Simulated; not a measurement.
The calculation used DFT PBE, scalar-relativistic, plane waves, PAW, and for the lanthanide a 4f-in-core norm-conserving potential. Settings: cutoff 690 eV, Γ-centred meshes spaced at most about 0.3 Å⁻¹, and about 0.25 Å⁻¹ or finer for metals (2π included), Gaussian smearing. No spin polarisation.

All energies are static (0 K, no zero-point motion).

Question: Which of these relaxed structures of SmZn is the lowest in energy?
A.

Space group P-6m2 (No. 187). a = 3.576 Å, b = 3.576 Å, c = 4.668 Å, α = 90.00°, β = 90.00°, γ = 120.00°
| atom | site | symmetry | x | y | z |
| --- | --- | --- | --- | --- | --- |
| Sm | 1a | -6m2 | 0.0000 | 0.0000 | 0.0000 |
| Zn | 1d | -6m2 | 0.3333 | 0.6667 | 0.5000 |

B.

Space group P4/nmm:1 (No. 129). a = 3.860 Å, b = 3.860 Å, c = 6.718 Å, α = 90.00°, β = 90.00°, γ = 90.00°
| atom | site | symmetry | x | y | z |
| --- | --- | --- | --- | --- | --- |
| Sm | 2c | 4mm | 0.5000 | 0.0000 | 0.1692 |
| Zn | 2c | 4mm | 0.5000 | 0.0000 | 0.6205 |

C.

Space group Pm-3m (No. 221). a = 3.625 Å, b = 3.625 Å, c = 3.625 Å, α = 90.00°, β = 90.00°, γ = 90.00°
```
atom  site  symmetry       x       y       z
  Sm    1b      m-3m  0.5000  0.5000  0.5000
  Zn    1a      m-3m  0.0000  0.0000  0.0000
```

Answer: C. The next of these, B, lies 212 meV/atom higher. Forms: C caesium chloride type, Pm-3m; B P4/nmm; A P-6m2. Counting all near atoms (those within 1.25 times the shortest distance at each site; a plus sign parts nearer from farther groups): C has Sm 8+6, Zn 8+6; B has Sm 5+5, Zn 9+1; A has Sm 6+6, Zn 6+6. Origin: A and B, invented; C, reached from a cell as deposited in COD, among other starts.

Cells relaxed within their symmetry can be saddle points. Some structure types and database cells were kept out of the candidates from the start, so a known form may be missing.

The lanthanide is trivalent by construction, without f bands, f moments or other valences.
